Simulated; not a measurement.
PbFCl-type LaOF, explained

The computed numbers are results of PBE, scalar-relativistic (no spin polarisation) in a plane-wave PAW code at 420 eV, 8×8×4 k-mesh, Gaussian smearing of 0.05 eV; PAW files: the program's generated set soft_2.

The Crystallography Open Database holds a cell of this formula and space group, from which this one stands far in volume, proportions or bonds. The database's entry of this formula in the relaxed cell's space group, P4/nmm, has axes of 4.085 × 4.085 × 5.830 Å and 16.21 Å³/atom (2015), the relaxed one 4.040 × 4.040 × 6.022 Å and 16.38.

The relaxed structure (symmetry read at 0.01 Å). The structure is tetragonal, space group P4/nmm (No. 129). The conventional cell has a = 4.040 Å, b = 4.040 Å, c = 6.022 Å, α = 90.00°, β = 90.00°, γ = 90.00°. Around La (site symmetry 4mm) lie 4 O at 2.37 Å and 1 F at 2.43 Å. Around O (site symmetry -4m2) lie 4 La at 2.37 Å. Around F (site symmetry 4mm) lie 1 La at 2.43 Å. (Neighbours are counted to 15 % beyond the shortest distance.)

Results at this level of theory:

```
Volume                                                : 16.38 Å³/atom
Band gap                                              : 4.40 eV
Smallest direct gap                                   : 4.70 eV
Bader charges                                         : La 2.12; O -1.29; F -0.83 e
f electrons (orthogonalised atomic orbitals)          : La 0.29
Formation energy from the elements (0 K, uncorrected) : -3.76 eV/atom
Bulk modulus (Birch–Murnaghan)                        : 71 GPa
Pressure derivative B0′                               : 5.7
Elastically stable                                    : no (eigenvalue of -14.1 GPa)
```

Problem. Should it be a metal or an insulator?

Solution. Formal charges La³⁺, O²⁻, F⁻ balance and leave closed shells on every ion, so a band insulator is expected, and the gap is 4.40 eV.

Problem. What kind of gap is it?

Solution. It is indirect: 4.40 eV, against 4.70 eV for the smallest direct gap. Within 0.6 eV of the edges the projected states are 83 % O 2p at the top of the valence band and 77 % La 4f at the bottom of the conduction band. The gap runs from the anion's p states to empty La levels; semilocal functionals put empty 4f levels too low, so in the real crystal the edge is more likely La 5d.

Bader charges against formal ones: La +2.12 (+3), O −1.29 (−2), F −0.83 (−1). The cations give up 71 % of the formal charge; Bader charges stay under formal ones because the anions' density reaches into the cations' basins.

Problem. How stiff is it, in energy terms?

Solution. B0·V0 = 70.8 GPa × 16.38 Å³ = 7.24 eV/atom sets the scale: near the minimum ΔE ≈ ½ B0 V0 x², with x = V/V0 − 1, and a pressure of 0.7 GPa squeezes the volume by about 1 %. At the ends of the curve: x = −5.5 % predicts 11.0 meV/atom and the run gives 12.4; x = +10.0 % predicts 36.2 meV/atom and the run gives 29.2. The lopsidedness is anharmonic: atoms resist being pushed together more than being pulled apart.

Semilocal functionals underestimate band gaps, commonly by a third or more. Spin–orbit coupling, which matters for such heavy elements, is left out.

Wall-clock times with 6 atoms in the input, where recorded: PBE single point, 31 s; PBE fixed-volume relaxation (7 runs), 30 to 37 s each; PBE elastic-constant run, 4.9 min. They ran on 4 threads of Arm Neoverse N1. Launch command: `dft run input.yaml --threads 4 --pin off --max-ram 8192MiB --backend cpu --events-out ev --progress --plain --runs-dir out`. The times give a sense of scale, and aren't a controlled comparison. The hosts were shared with other jobs. The program was a development build.
